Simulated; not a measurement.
## What DFT gives for SrCuP

```
CELL_PARAMETERS angstrom
4.20122 0.00000 0.00000
-2.10061 3.63837 0.00000
0.00000 0.00000 7.84216
ATOMIC_POSITIONS crystal
P 0.33330 0.66670 0.25000
P 0.66660 0.33330 0.75000
Sr 0.00000 0.00000 0.00000
Sr 0.00000 0.00000 0.50000
Cu 0.33330 0.66670 0.75000
Cu 0.66660 0.33330 0.25000
```

Single point with PBE, no spin polarisation. Cutoff 420 eV, PAW datasets, 9×9×5 Γ-centred k mesh, fermi-dirac filling (width 0.0846 eV).

(1) What is the band gap?

(2) What is the formation energy?

(3) What does the stress say?

(4) Are the atoms at rest?

(5) How is the charge shared?

Origin: a known structure type with other elements, at an estimated volume, so it need not be a known compound.

## Answers

(1) The gap is 0.30 eV, indirect (the least direct gap found is 0.99 eV). A semilocal functional usually gives too small a gap.

(2) -0.80 eV an atom against the elements' usual phases (free molecules for gases, crystals otherwise, with no correction for O₂ or N₂), so it is bound against them; other compounds may still compete. Relaxing would lower it.

(3) The pressure is 2.4 GPa (compression positive), so with the atoms held at these fractions the cell would first expand. The principal stresses -0.1, -0.1, 7.3 GPa differ, so its shape would change too.

(4) The forces vanish by the symmetry of the sites.

(5) Bader charges in e: Sr +1.34, Cu -0.07, P -1.27. In the mean Sr gives up most and P takes most.

Timing: the run behind this (6 atoms in its input) took 53 s (wall time) on one thread (processor not recorded). The program was a development build.
